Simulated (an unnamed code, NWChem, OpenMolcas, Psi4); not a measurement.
Computed against measured: atomisation enthalpy at 298 K

10 molecules of light elements (H to F); the atomisation enthalpy at 298 K in kJ/mol, computed less measured. Shapes, held fixed at every level: PBE0-D4/def2-TZVP. Flexible molecules stand in one conformer, not always the lowest. Thermal terms are harmonic and unscaled (PBE0-D4/def2-TZVP); the spin-orbit lowering of the free atoms is taken from their spectra. Programs: unnamed code, NWChem 7.3.0, OpenMolcas 26.06, Psi4 1.11. A level may come from different programs for different species; with the same settings they agree closely. Measured values: Active Thermochemical Tables, CRC Handbook of Chemistry and Physics, NIST-JANAF tables.

Levels: A = BLYP/cc-pVDZ; B = PBE/cc-pVDZ; C = revPBE/cc-pVDZ.

| molecule | from tabulated heats | A | B | C |
| --- | --- | --- | --- | --- |
| C2F3N (SMILES N#CC(F)(F)F) | 2640 | +34 | +162 | +10 |
| C4N2 (2-butynedinitrile) | 3279 | +35 | +184 | +28 |
| C2H3F3 (1,1,1-trifluoroethane) | 3070 | -26 | +95 | -46 |
| C2H6O (ethanol) | 3226 | -93 | -5 | -110 |
| C2H7N (ethanamine) | 3480 | -91 | -1 | -112 |
| C3H6O (allyl alcohol) | 3832 | -99 | +25 | -111 |
| C3H6O (SMILES CC(C)=O) | 3924 | -83 | +44 | -90 |
| C4H6 (1,2-butadiene) | 4013 | -89 | +47 | -85 |
| C3H8O (1-propanol) | 4399 | -131 | 0 | -146 |
| C3H8O2 (dimethoxymethane) | 4742 | -104 | +42 | -138 |

(1) Which level does best on this set, which worst, and which err to one side?

Results:

(1) 
| level | kind | mean error | mean absolute error | worst case |
| --- | --- | --- | --- | --- |
| BLYP/cc-pVDZ | GGA | -64.7 | 78.5 | C3H8O |
| PBE/cc-pVDZ | GGA | +59.3 | 60.5 | C4N2 |
| revPBE/cc-pVDZ | GGA | -80.0 | 87.6 | C3H8O |

On this set PBE/cc-pVDZ has the smallest mean absolute error and revPBE/cc-pVDZ the largest. BLYP/cc-pVDZ is too low in 8 of 10; PBE/cc-pVDZ is too high in 7 of 10; revPBE/cc-pVDZ is too low in 8 of 10. The heats of C2F3N, C2H3F3 come from older tables and can be uncertain by 10 kJ/mol or more. The set is small.

PBE's smallest mean absolute error probably owes much to cancellation. Its exchange-correlation energy tends to overbind molecules, while a double-zeta basis describes the polarised density of bonds less completely than that of free atoms and so lowers the atomisation enthalpy. The near-zero errors for ethanol, ethanamine and 1-propanol therefore need not mean that their bonding is described accurately. revPBE gives a lower value than PBE for every molecule, as expected from its stronger exchange enhancement at large density gradients, which favours the separated atoms. With overbinding reduced, the basis deficit is less well compensated.

At all three levels the two nitriles and trifluoroethane have the most positive or least negative errors. This suggests that semilocal exchange overbinds multiple bonds and electron-rich C–F bonds more than the C–H and single C–C bonds that dominate the other molecules. The error thus depends on bond type, and a uniform shift would not repair it. The ranking applies to these functional and basis pairs, not to the functionals near the basis-set limit.

Timing: PBE0-D4/def2-TZVP vibrational analysis in the unnamed code (7 runs, 6 to 13 atoms), 47 s to 2.4 min each on 2 to 4 threads. The times give a sense of scale. Some hosts were shared, and the unnamed code was a development build.
